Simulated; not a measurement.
Level of theory: DFT PBE, scalar-relativistic, plane waves, PAW. Settings: cutoff 420 eV, Γ-centred meshes spaced at most about 0.3 Å⁻¹, and about 0.25 Å⁻¹ or finer for metals (2π included), Gaussian smearing. No spin polarisation.

These are static total energies at zero pressure.

Two relaxed structures of Ti₃Ge₈Mo:

A. Space group C222 (No. 21), orthorhombic, a = 5.019 Å, b = 8.823 Å, c = 8.639 Å. Ti on a site of symmetry 222 is surrounded by 4 Ge at 2.64 Å, 6 Ge at 2.88–2.90 Å and 4 Ti at 3.33 Å; Ti on a site of symmetry 2 is surrounded by 4 Ge at 2.63–2.64 Å, 6 Ge at 2.88–2.93 Å, 2 Ti at 3.33 Å and 2 Mo at 3.34 Å; Ge on its first site has 2 Ge at 2.63 Å, 2 Ti at 2.64 Å, 1 Ti at 2.88 Å, 3 Ge at 2.89 Å, 2 Mo at 2.90 Å and 4 Ge at 3.32–3.36 Å; around Ge on its second site lie 2 Ti at 2.63 Å, 2 Ge at 2.64 Å, 1 Mo at 2.87 Å, 3 Ge at 2.89–2.90 Å, 2 Ti at 2.90 Å and 4 Ge at 3.30–3.34 Å; Mo has 4 Ge at 2.65 Å, 6 Ge at 2.87–2.90 Å and 4 Ti at 3.34 Å; 2 more sites not described.

B. Space group P4/mmm (No. 123), tetragonal, a = 3.348 Å, c = 17.212 Å. Ti on a site of symmetry 4/mmm has 10 Ge at 2.76–2.92 Å and 4 Ti at 3.35 Å; around Ti on a site of symmetry 4mm lie 10 Ge at 2.75–2.95 Å and 4 Ti at 3.35 Å; around Ge on its first site lie 4 Ti at 2.75 Å, 5 Ge at 2.79–2.84 Å, 1 Mo at 2.84 Å and 4 Ge at 3.35 Å; Ge on its second site is surrounded by 5 Ge at 2.72–2.79 Å, 4 Mo at 2.73 Å, 1 Ti at 2.88 Å and 4 Ge at 3.35 Å; Mo is surrounded by 10 Ge at 2.73–2.84 Å and 4 Mo at 3.35 Å; 2 more sites not described.

Task: Which form is favoured at zero pressure, and by what margin per atom?

Result: A is lower, by 99 meV/atom. A has space group C222 (No. 21), 15.9 Å³/atom and no gap on its mesh; B has space group P4/mmm (No. 123), 16.1 Å³/atom and no gap. A holds Ge–Ge chains (shortest 2.63 Å); in B the shortest Ge–Ge distance is 2.72 Å, near bonding range too. Both come from invented guesses.

Cells relaxed within their symmetry can be saddle points.
